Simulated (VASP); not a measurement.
# BaTiO3 (Pm-3m) in VASP: relaxation of cell and atoms with LDA

Aim: the relaxation of cell and atoms of BaTiO3 with LDA.

Program: VASP 6.6.1. These are calculated values, not measurements. Logs are shortened: lines on timing, memory, paths and dates and some standing lists are left out, and cuts for length are marked.

## 1. The structure

It takes space group Pm-3m (No. 221, cubic). Conventional cell: a = 3.990 Å, b = 3.990 Å, c = 3.990 Å, α = 90.00°, β = 90.00°, γ = 90.00°. Ba (site symmetry m-3m) has 12 O at 2.82 Å as nearest neighbours. Ti (site symmetry m-3m) is surrounded by 6 O at 2.00 Å. Around O (site symmetry 4/mmm) lie 2 Ti at 2.00 Å.

The cell was built by a generator and needn't be a form met in nature.

## 2. Relaxation of cell and atoms, LDA

INCAR

```
SYSTEM = BaTiO3
PREC = Accurate
ENCUT = 600
EDIFF = 1E-6
ISMEAR = 0
SIGMA = 0.02
LREAL = .FALSE.
LASPH = .TRUE.
NELM = 120
ALGO = Fast
ISIF = 3
LWAVE = .FALSE.
LCHARG = .FALSE.
IBRION = 2
NSW = 40
EDIFFG = -0.005
KPAR = 2
```

KPOINTS

```
regular mesh
0
G
  8 8 8
  0 0 0
```

POSCAR

```
BaTiO3
1.0
    3.9900000000      0.0000000000      0.0000000000
    0.0000000000      3.9900000000      0.0000000000
    0.0000000000      0.0000000000      3.9900000000
Ba Ti O
1 1 3
Direct
    0.0000000000      0.0000000000      0.0000000000
    0.5000000000      0.5000000000      0.5000000000
    0.5000000000      0.5000000000      0.0000000000
    0.0000000000      0.5000000000      0.5000000000
    0.5000000000      0.0000000000      0.5000000000
```

Potentials or basis: VASP PAW LDA potentials, release 64 (Ba_sv, Ti_sv, O).

Command:

```
$ cat potpaw_LDA.64/Ba_sv/POTCAR potpaw_LDA.64/Ti_sv/POTCAR potpaw_LDA.64/O/POTCAR > POTCAR
$ mpirun -np 2 vasp_std > vasp.out
```

OUTCAR:

```text
SYSTEM = BaTiO3
   PREC = Accurate
   ENCUT = 600
   EDIFF = 1E-6
   ISMEAR = 0
   LREAL = .FALSE.
   LASPH = .TRUE.
   NELM = 120
   ISIF = 3
   IBRION = 2
   NSW = 40
   EDIFFG = -0.005

 ion  position               nearest neighbor table
   1  0.000  0.000  0.000-   3 2.82   4 2.82   5 2.82   4 2.82   5 2.82   3 2.82   4 2.82   4 2.82
                             3 2.82   5 2.82   5 2.82   3 2.82   2 3.46   2 3.46   2 3.46   2 3.46
   2  0.500  0.500  0.500-   3 2.00   4 2.00   5 2.00   3 2.00   5 2.00   4 2.00   1 3.46   1 3.46
                             1 3.46   1 3.46   1 3.46   1 3.46   1 3.46   1 3.46
   3  0.500  0.500  0.000-   2 2.00   2 2.00   1 2.82   1 2.82   1 2.82   1 2.82
   4  0.000  0.500  0.500-   2 2.00   2 2.00   1 2.82   1 2.82   1 2.82   1 2.82
   5  0.500  0.000  0.500-   2 2.00   2 2.00   1 2.82   1 2.82   1 2.82   1 2.82

  LATTYP: Found a simple cubic cell.
 ALAT       =     3.9900000000

  Lattice vectors:

 A1 = (   3.9900000000,   0.0000000000,   0.0000000000)
 A2 = (   0.0000000000,   3.9900000000,   0.0000000000)
 A3 = (   0.0000000000,   0.0000000000,   3.9900000000)

Analysis of symmetry for initial positions (statically):
=====================================================================
 Subroutine PRICEL returns:
 Original cell was already a primitive cell.

 Routine SETGRP: Setting up the symmetry group for a
 simple cubic supercell.

 Subroutine GETGRP returns: Found 48 space group operations
 (whereof 48 operations were pure point group operations)
 out of a pool of 48 trial point group operations.

The static configuration has the point symmetry O_h .

Analysis of symmetry for dynamics (positions and initial velocities):
=====================================================================
 Subroutine PRICEL returns:
 Original cell was already a primitive cell.

 Routine SETGRP: Setting up the symmetry group for a
 simple cubic supercell.

 Subroutine GETGRP returns: Found 48 space group operations
 (whereof 48 operations were pure point group operations)
 out of a pool of 48 trial point group operations.

The dynamic configuration has the point symmetry O_h .

 Subroutine INISYM returns: Found 48 space group operations
 (whereof 48 operations are pure point group operations),
 and found     1 'primitive' translations

----------------------------------------------------------------------------------------

                                     Primitive cell

  volume of cell :      63.5212

  direct lattice vectors                    reciprocal lattice vectors
     3.990000000  0.000000000  0.000000000     0.250626566  0.000000000  0.000000000
     0.000000000  3.990000000  0.000000000     0.000000000  0.250626566  0.000000000
     0.000000000  0.000000000  3.990000000     0.000000000  0.000000000  0.250626566

  length of vectors
     3.990000000  3.990000000  3.990000000     0.250626566  0.250626566  0.250626566

  position of ions in fractional coordinates (direct lattice)
     0.000000000  0.000000000  0.000000000
     0.500000000  0.500000000  0.500000000
     0.500000000  0.500000000  0.000000000
     0.000000000  0.500000000  0.500000000
     0.500000000  0.000000000  0.500000000

  ion indices of the primitive-cell ions
   primitive index   ion index
                 1           1
                 2           2
                 3           3
                 4           4
                 5           5

----------------------------------------------------------------------------------------

 KPOINTS: regular mesh

Automatic generation of k-mesh.
 Grid dimensions read from file:
 generate k-points for:    8    8    8

 Generating k-lattice:

  Cartesian coordinates                     Fractional coordinates (reciprocal lattice)
     0.031328321  0.000000000  0.000000000     0.125000000  0.000000000  0.000000000
     0.000000000  0.031328321  0.000000000     0.000000000  0.125000000  0.000000000
     0.000000000  0.000000000  0.031328321     0.000000000  0.000000000  0.125000000

  Length of vectors
     0.031328321  0.031328321  0.031328321

  Shift w.r.t. Gamma in fractional coordinates (k-lattice)
     0.000000000  0.000000000  0.000000000

 Subroutine IBZKPT returns following result:
 ===========================================

 Found     35 irreducible k-points:

 Following reciprocal coordinates:
            Coordinates               Weight
  0.000000  0.000000  0.000000      1.000000
  0.125000  0.000000  0.000000      6.000000
  0.250000  0.000000  0.000000      6.000000
  0.375000  0.000000  0.000000      6.000000
  0.500000  0.000000  0.000000      3.000000
  0.125000  0.125000  0.000000     12.000000
[... 16 lines left out ...]
  0.375000  0.375000  0.125000     24.000000
  0.500000  0.375000  0.125000     24.000000
 [... further k-points ...]
   k-points           NKPTS =     35   k-points in BZ     NKDIM =     35   number of bands    NBANDS=     24
   number of dos      NEDOS =    301   number of ions     NIONS =      5
   total plane-waves  NPLWV =  32768
   dimension x,y,z NGX =    32 NGY =   32 NGZ =   32
   dimension x,y,z NGXF=    64 NGYF=   64 NGZF=   64
   ions per type =               1   1   3
   NGX,Y,Z   is equivalent  to a cutoff of  13.33, 13.33, 13.33 a.u.
   NGXF,Y,Z  is equivalent  to a cutoff of  26.67, 26.67, 26.67 a.u.
 SYSTEM =  BaTiO3
   PREC   = accura    normal or accurate (medium, high low for compatibility)
   ISTART =      0    job   : 0-new  1-cont  2-samecut
   ICHARG =      2    charge: 1-file 2-atom 10-const
   ISPIN  =      1    spin polarized calculation?
   LNONCOLLINEAR =      F non collinear calculations
   LSORBIT =      F    spin-orbit coupling
   LASPH  =      T    aspherical Exc in radial PAW
   ENCUT  =  600.0 eV  44.10 Ry    6.64 a.u.   7.97  7.97  7.97*2*pi/ulx,y,z
   NELM   =    120;   NELMIN=  2; NELMDL= -5     # of ELM steps
   EDIFF  = 0.1E-05   stopping-criterion for ELM
   LREAL  =      F    real-space projection
   EDIFFG = -.5E-02   stopping-criterion for IOM
   NSW    =     40    number of steps for IOM
   IBRION =      2    ionic relax: 0-MD 1-quasi-New 2-CG
   NFREE  =      1    steps in history (QN), initial steepest desc. (CG)
   ISIF   =      3    stress and relaxation
   ISYM   =      2    0-nonsym 1-usesym 2-fastsym
   POTIM  = 0.5000    time-step for ionic-motion
   TEBEG  =    0.0;   TEEND  =   0.0 temperature during run
   PSTRESS=    0.0 pullay stress
   NELECT =      40.0000    total number of electrons
   NUPDOWN=      -1.0000    fix difference up-down
   EMIN   =  10.00;   EMAX   =-10.00  energy-range for DOS
   EFERMI =   0.00;   METHOD = LEGACY
   ISMEAR =     0;   SIGMA  =   0.02  broadening in eV -4-tet -1-fermi 0-gaus
   EFERMI_NEDOS =   21; number of points for ismear=-14 and -15
   IALGO  =     68    algorithm
   IMIX   =      4    mixing-type and parameters
     AMIX     =   0.40;   BMIX     =  1.00
     AMIX_MAG =   1.60;   BMIX_MAG =  1.00
  volume/ion in A,a.u.               =      12.70        85.73
  Fermi-wavevector in a.u.,A,eV,Ry     =   1.403208  2.651678 26.789757  1.968992
  Thomas-Fermi vector in A             =   2.525892
   LORBIT       =      0    0 simple, 1 ext, 2 COOP (PROOUT), +10 PAW based schemes
   GGA     = CA    functional components
   LHFCALC =     F    Hartree Fock is set to
   AEXX    =    0.0000 exact exchange contribution
   IVDW    =     0    specifies the selected vdW correction
   LEPSILON=     F    determine dielectric tensor
   LRPA    =     F    only Hartree local field effects (RPA)
 conjugate gradient relaxation of ions
 non-spin polarized calculation
 RMM-DIIS sequential band-by-band and
 Gauss-broadening in eV      SIGMA  =   0.02
  energy-cutoff  :      600.00
  volume of cell :       63.52
 maximum number of plane-waves:      2176
 NGX is ok and might be reduce to    32
   NGX = 15   NGY = 15   NGZ = 15

--------------------------------------- Ionic step        1  -------------------------------------------

 number of electron      39.9999990 magnetization

 Free energy of the ion-electron system (eV)
  ---------------------------------------------------
  ext. energy  EPLUGINS =         0.00000000
  ---------------------------------------------------
  free energy    TOTEN  =       -44.12501521 eV

  energy without entropy =      -44.12501521  energy(sigma->0) =      -44.12501521

------------------------ aborting loop EDIFF was not reached (unconverged)  ----------------------------

  FORCE on cell =-STRESS in cart. coord.  units (eV):
  Direction    XX          YY          ZZ          XY          YZ          ZX
  --------------------------------------------------------------------------------------
  -------------------------------------------------------------------------------------
  Total       -2.1343049     -2.1343049     -2.1343049     -0.0000000     -0.0000000     -0.0000000
  in kB      -53.8329717    -53.8329717    -53.8329717     -0.0000000     -0.0000000     -0.0000000
  external PRESSURE =     -53.8329717 kB  Pullay stress =       0.0000000 kB

 VOLUME and BASIS-vectors are now :
 -----------------------------------------------------------------------------
  energy-cutoff  :      600.00
  volume of cell :       63.52
      direct lattice vectors                 reciprocal lattice vectors
     3.990000000  0.000000000  0.000000000     0.250626566  0.000000000  0.000000000
     0.000000000  3.990000000  0.000000000     0.000000000  0.250626566  0.000000000
     0.000000000  0.000000000  3.990000000     0.000000000  0.000000000  0.250626566
[... 132 lines left out ...]
  energy  without entropy=      -44.1673134713  energy(sigma->0) =      -44.16731347

--------------------------------------- Ionic step        5  -------------------------------------------

 number of electron      39.9999975 magnetization

 Free energy of the ion-electron system (eV)
  ---------------------------------------------------
  ext. energy  EPLUGINS =         0.00000000
  ---------------------------------------------------
  free energy    TOTEN  =       -44.16736275 eV

  energy without entropy =      -44.16736275  energy(sigma->0) =      -44.16736275

 E-fermi :   3.9840     XC(G=0): -11.9405

 val. band max:        3.8363764783   @ k =   0.5000   0.5000   0.5000
 cond. band min:       5.5670978395   @ k =   0.0000   0.0000   0.0000
 fundamental gap:      1.7307213613
 Fermi energy:         3.9839522578

 k-point     1 :       0.0000    0.0000    0.0000
  band No.  band energies     occupation
      1     -51.8831      2.00000
      2     -28.5221      2.00000
      3     -28.5221      2.00000
      4     -28.5221      2.00000
      5     -20.7385      2.00000
      6     -12.8310      2.00000
[... 637 lines left out ...]
     23       7.8526      0.00000
     24       9.4259      0.00000

 [... further k-points ...]

------------------------ aborting loop because EDIFF is reached ----------------------------------------

  FORCE on cell =-STRESS in cart. coord.  units (eV):
  Direction    XX          YY          ZZ          XY          YZ          ZX
  --------------------------------------------------------------------------------------
  -------------------------------------------------------------------------------------
  Total       -0.0128595     -0.0128595     -0.0128595      0.0000000     -0.0000000      0.0000000
  in kB       -0.3342677     -0.3342677     -0.3342677      0.0000000     -0.0000000      0.0000000
  external PRESSURE =      -0.3342677 kB  Pullay stress =       0.0000000 kB
[... 20 lines left out ...]
  FREE ENERGIE OF THE ION-ELECTRON SYSTEM (eV)
  ---------------------------------------------------
  free  energy   TOTEN  =       -44.1673627524 eV

  energy  without entropy=      -44.1673627524  energy(sigma->0) =      -44.16736275

 reached required accuracy - stopping structural energy minimisation
```

Run time: 2.1 min. Hardware: 2 MPI ranks of Intel Xeon Platinum 8559C (Emerald Rapids), shared host; peak memory 0.2 GiB.

Results:

- Free energy: -44.1674 eV
- Relaxed volume: 12.33 Å³/atom
- Relaxed cell: a = 3.950 Å, b = 3.950 Å, c = 3.950 Å, α = 90.00°, β = 90.00°, γ = 90.00°
- Space group after relaxing (to 0.05 Å): Pm-3m (No. 221)
- Energy gained by relaxing: 8.5 meV/atom
- Ionic steps: 5
- Pressure after relaxing: 0.0 GPa
- Band gap on the k mesh: 1.73 eV, indirect (least direct gap 1.83 eV)

Step by step:
```tsv
step	energy change (eV)	largest force (eV/Å)	pressure (GPa)	volume (Å³)
1	0.0000	0.0000	-5.38	63.52
2	-0.0031	0.0000	6.72	59.68
3	-0.0420	0.0000	0.77	61.44
4	-0.0423	0.0000	-0.22	61.69
5	-0.0423	0.0000	-0.03	61.64
```

Final structure:
```
CELL_PARAMETERS angstrom
3.95015 0.00000 0.00000
0.00000 3.95015 0.00000
0.00000 0.00000 3.95015
ATOMIC_POSITIONS crystal
Ba 0.00000 0.00000 0.00000
Ti 0.50000 0.50000 0.50000
O 0.50000 0.50000 0.00000
O 0.00000 0.50000 0.50000
O 0.50000 0.00000 0.50000
```

Levels at points of the mesh, in eV from the valence-band top:
```
           k point  band 16  band 17  band 18  band 19  band 20  band 21  band 22  band 23  band 24
(0.00, 0.00, 0.00)    -1.18    -1.18    -0.10    -0.10    -0.10     1.73     1.73     1.73     4.21
(0.50, 0.00, 0.00)    -2.04    -1.91    -1.91    -0.72    -0.72     1.91     3.66     3.66     4.23
(0.50, 0.50, 0.00)    -2.90    -1.71    -0.84    -0.84    -0.10     3.67     3.67     4.09     5.13
(0.50, 0.50, 0.50)    -2.39    -2.39     0.00     0.00     0.00     4.39     4.39     4.39     6.84
```

Caveat: spin-orbit coupling is left out, which moves the levels of the heavy elements.
